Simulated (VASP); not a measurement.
# ZnCdTe2 (P-4m2) in VASP: single point with PBE

Aim: the single point of ZnCdTe2 with PBE.

Everything below comes from runs of VASP 6.6.1. Logs are shortened: lines on timing, memory, paths and dates and some standing lists are left out, and cuts for length are marked.

### 1 The crystal as given

The structure is tetragonal, space group P-4m2 (No. 115). The conventional cell has a = 4.464 Å, b = 4.464 Å, c = 6.382 Å, α = 90.00°, β = 90.00°, γ = 90.00°. Zn (site symmetry -4m2) is surrounded by 4 Te at 2.67 Å. Te (site symmetry 2mm) is surrounded by 2 Zn at 2.67 Å and 2 Cd at 2.82 Å. Around Cd (site symmetry -4m2) lie 4 Te at 2.82 Å.

The cell was built by a generator and needn't be a form met in nature.

### 2 Single point, PBE

File INCAR:

```
SYSTEM = ZnCdTe2
  PREC = Accurate
  ENCUT = 520
  EDIFF = 1E-7
  ISMEAR = 0
  SIGMA = 0.01
  LREAL = .FALSE.
  LASPH = .TRUE.
  NELM = 100
  ALGO = Normal
  ISIF = 2
  LWAVE = .FALSE.
  LCHARG = .FALSE.
  GGA = PE
  NBANDS = 26
```

File KPOINTS:

```
regular mesh
0
G
  4 4 4
  0 0 0
```

File POSCAR:

```
ZnCdTe2
1.0
    4.4640038435      0.0000000000      0.0000000000
    0.0000000000      4.4640038435      0.0000000000
    0.0000000000      0.0000000000      6.3820499862
Zn Te Cd
1 2 1
Direct
    0.0000000000      0.0000000000      0.0000000000
    0.0000000000      0.5000000000      0.2297606896
    0.5000000000      0.0000000000      0.7702393104
    0.5000000000      0.5000000000      0.5000000000
```

Potentials or basis: VASP PAW PBE potentials, release 64 (Zn, Te, Cd).

The run is started by

```console
> cat potpaw_PBE.64/Zn/POTCAR potpaw_PBE.64/Te/POTCAR potpaw_PBE.64/Cd/POTCAR > POTCAR
> mpirun -np 1 vasp_std > vasp.out
```

OUTCAR:

```text
SYSTEM = ZnCdTe2
   PREC = Accurate
   ENCUT = 520
   EDIFF = 1E-7
   ISMEAR = 0
   LREAL = .FALSE.
   LASPH = .TRUE.
   NELM = 100
   ISIF = 2
   GGA = PE

 ion  position               nearest neighbor table
   1  0.000  0.000  0.000-   2 2.67   3 2.67   2 2.67   3 2.67
   2  0.000  0.500  0.230-   1 2.67   1 2.67   4 2.82   4 2.82
   3  0.500  0.000  0.770-   1 2.67   1 2.67   4 2.82   4 2.82
   4  0.500  0.500  0.500-   2 2.82   3 2.82   3 2.82   2 2.82

  LATTYP: Found a simple tetragonal cell.
 ALAT       =     4.4640038435
 C/A-ratio  =     1.4296694649

  Lattice vectors:

 A1 = (   4.4640038435,   0.0000000000,   0.0000000000)
 A2 = (   0.0000000000,   4.4640038435,   0.0000000000)
 A3 = (   0.0000000000,   0.0000000000,   6.3820499862)

Analysis of symmetry for initial positions (statically):
=====================================================================
 Subroutine PRICEL returns:
 Original cell was already a primitive cell.

 Routine SETGRP: Setting up the symmetry group for a
 simple tetragonal supercell.

 Subroutine GETGRP returns: Found  8 space group operations
 (whereof  8 operations were pure point group operations)
 out of a pool of 16 trial point group operations.

The static configuration has the point symmetry D_2d.

Analysis of symmetry for dynamics (positions and initial velocities):
=====================================================================
 Subroutine PRICEL returns:
 Original cell was already a primitive cell.

 Routine SETGRP: Setting up the symmetry group for a
 simple tetragonal supercell.

 Subroutine GETGRP returns: Found  8 space group operations
 (whereof  8 operations were pure point group operations)
 out of a pool of 16 trial point group operations.

The dynamic configuration has the point symmetry D_2d.

 Subroutine INISYM returns: Found  8 space group operations
 (whereof  8 operations are pure point group operations),
 and found     1 'primitive' translations

----------------------------------------------------------------------------------------

                                     Primitive cell

  volume of cell :     127.1772

  direct lattice vectors                    reciprocal lattice vectors
[... 81 lines left out ...]
   LASPH  =      T    aspherical Exc in radial PAW
   ENCUT  =  520.0 eV  38.22 Ry    6.18 a.u.   8.30  8.30 11.87*2*pi/ulx,y,z
   NELM   =    100;   NELMIN=  2; NELMDL= -5     # of ELM steps
   EDIFF  = 0.1E-06   stopping-criterion for ELM
   LREAL  =      F    real-space projection
   EDIFFG = 0.1E-05   stopping-criterion for IOM
   NSW    =      0    number of steps for IOM
   IBRION =     -1    ionic relax: 0-MD 1-quasi-New 2-CG
   NFREE  =      0    steps in history (QN), initial steepest desc. (CG)
   ISIF   =      2    stress and relaxation
   ISYM   =      2    0-nonsym 1-usesym 2-fastsym
   POTIM  = 0.5000    time-step for ionic-motion
   TEBEG  =    0.0;   TEEND  =   0.0 temperature during run
   PSTRESS=    0.0 pullay stress
   NELECT =      36.0000    total number of electrons
   NUPDOWN=      -1.0000    fix difference up-down
   EMIN   =  10.00;   EMAX   =-10.00  energy-range for DOS
   EFERMI =   0.00;   METHOD = LEGACY
   ISMEAR =     0;   SIGMA  =   0.01  broadening in eV -4-tet -1-fermi 0-gaus
   EFERMI_NEDOS =   21; number of points for ismear=-14 and -15
   IALGO  =     38    algorithm
   IMIX   =      4    mixing-type and parameters
     AMIX     =   0.40;   BMIX     =  1.00
     AMIX_MAG =   1.60;   BMIX_MAG =  1.00
  volume/ion in A,a.u.               =      31.79       214.56
  Fermi-wavevector in a.u.,A,eV,Ry     =   1.074911  2.031287 15.720633  1.155434
  Thomas-Fermi vector in A             =   2.210753
   LORBIT       =      0    0 simple, 1 ext, 2 COOP (PROOUT), +10 PAW based schemes
   GGA     = PE    functional components
   LHFCALC =     F    Hartree Fock is set to
   AEXX    =    0.0000 exact exchange contribution
   IVDW    =     0    specifies the selected vdW correction
   LEPSILON=     F    determine dielectric tensor
   LRPA    =     F    only Hartree local field effects (RPA)
 non-spin polarized calculation
 Gauss-broadening in eV      SIGMA  =   0.01
  energy-cutoff  :      520.00
  volume of cell :      127.18
 maximum number of plane-waves:      3442
 NGX is ok and might be reduce to    36
   NGX = 17   NGY = 17   NGZ = 23

 number of electron      36.0000026 magnetization

 Free energy of the ion-electron system (eV)
  ---------------------------------------------------
  ext. energy  EPLUGINS =         0.00000000
  ---------------------------------------------------
  free energy    TOTEN  =        -9.89031382 eV

  energy without entropy =       -9.89031382  energy(sigma->0) =       -9.89031382

 E-fermi :   2.7031     XC(G=0):  -8.6696

 val. band max:        2.6080500189   @ k =   0.0000   0.0000   0.0000
 cond. band min:       3.4294782424   @ k =   0.0000   0.0000   0.0000
 fundamental gap:      0.8214282236
 Fermi energy:         2.7031245838

 k-point     1 :       0.0000    0.0000    0.0000
  band No.  band energies     occupation
      1      -8.7764      2.00000
      2      -7.9553      2.00000
      3      -5.6235      2.00000
      4      -5.6235      2.00000
      5      -5.5014      2.00000
      6      -5.4360      2.00000
[... 511 lines left out ...]
     25       8.7555      0.00000
     26       8.7735      0.00000

------------------------ aborting loop because EDIFF is reached ----------------------------------------

  FORCE on cell =-STRESS in cart. coord.  units (eV):
  Direction    XX          YY          ZZ          XY          YZ          ZX
  --------------------------------------------------------------------------------------
  -------------------------------------------------------------------------------------
  Total        1.2022145      1.2022145      0.9649699      0.0000000      0.0000000      0.0000000
  in kB       15.1454863     15.1454863     12.1566808      0.0000000      0.0000000      0.0000000
  external PRESSURE =      14.1492178 kB  Pullay stress =       0.0000000 kB

 VOLUME and BASIS-vectors are now :
 -----------------------------------------------------------------------------
  energy-cutoff  :      520.00
  volume of cell :      127.18
      direct lattice vectors                 reciprocal lattice vectors
     4.464003843  0.000000000  0.000000000     0.224014144  0.000000000  0.000000000
     0.000000000  4.464003843  0.000000000     0.000000000  0.224014144  0.000000000
     0.000000000  0.000000000  6.382049986     0.000000000  0.000000000  0.156689465

 POSITION                                       TOTAL-FORCE (eV/Angst)
 -----------------------------------------------------------------------------------
      0.00000      0.00000      0.00000         0.000000      0.000000      0.000000
      0.00000      2.23200      1.46634        -0.000000      0.000000     -0.004835
      2.23200      0.00000      4.91571        -0.000000      0.000000      0.004835
      2.23200      2.23200      3.19102         0.000000      0.000000      0.000000
 -----------------------------------------------------------------------------------
    total drift:                                0.000000      0.000000      0.000000

  FREE ENERGIE OF THE ION-ELECTRON SYSTEM (eV)
  ---------------------------------------------------
  free  energy   TOTEN  =        -9.8903138155 eV

  energy  without entropy=       -9.8903138155  energy(sigma->0) =       -9.89031382
```

stdout:

```text
POSCAR found type information on POSCAR ZnTeCd
 POSCAR found :  3 types and       4 ions
 scaLAPACK will be used
 LDA part: xc-table for (Slater+PW92), standard interpolation
 POSCAR, INCAR and KPOINTS ok, starting setup
 FFT: planning ... GRIDC
 FFT: planning ... GRID_SOFT
 FFT: planning ... GRID
 WAVECAR not read
 entering main loop
```

Wall time 22 s (1 thread of Intel Xeon 6975P-C (Granite Rapids), shared host); peak memory 0.28 GiB.

What came out:

| Item | Value |
| --- | --- |
| Free energy | -9.8903 eV |
| Pressure | 1.4 GPa |
| Largest force | 0.005 eV/Å |
| Band gap on the k mesh | 0.82 eV, direct |

Forces on the atoms (eV/Å):
```
Zn   0.000  0.000  0.000
Te   0.000  0.000 -0.005
Te   0.000  0.000  0.005
Cd   0.000  0.000  0.000
```

Caveat: spin-orbit coupling is left out, which moves the levels of the heavy elements.
